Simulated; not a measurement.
A crystal relaxed with r2SCAN in a plane-wave code has space group I4_1/amd:1 (No. 141) and a = 4.228 Å, c = 10.741 Å.

```csv
atom,site,x,y,z
Pb,4a,0.0000,0.5000,0.2500
Xx,8e,0.0000,0.5000,0.0479
```

With r2SCAN the valence top lies at k = (1/4, -3/8, 3/8) and the conduction bottom at Γ, 0.17 eV higher; the smallest vertical gap, at Γ, is 0.57 eV. With HSE06 the valence top lies at M–S (0.79 of the way from M) and the conduction bottom at Γ, 0.69 eV higher; the smallest vertical gap, at Γ, is 1.40 eV. Meshes: r2SCAN 8×8×8, HSE06 6×6×6.

Question: Which element is Xx?
A. O
B. Te
C. S
D. Se

Answer: A. Xx is O: PbO2 built on the anatase prototype. Around Pb lie 6 O at 2.17–2.18 Å; around O lie 3 Pb at 2.17–2.18 Å.

Simulation only: spin-unpolarised, and no claim that this is the phase found in nature.

Spin-orbit coupling is left out; in compounds of Pb, Bi, Tl or Hg it can lower a gap by up to about 1 eV, split its edges or invert the bands.

Coordinates of k points refer to the reciprocal vectors of the primitive cell of the runs.

Time and hardware: 6 timed runs behind this (inputs of 6 atoms) took 4.2 to 77 s of wall time each (median 21 s), on 2 threads of AMD EPYC 7R13 (Zen 3), plus one NVIDIA H100 GPU for one of the runs. The hosts were shared, so the times are rough. The program was a development build.
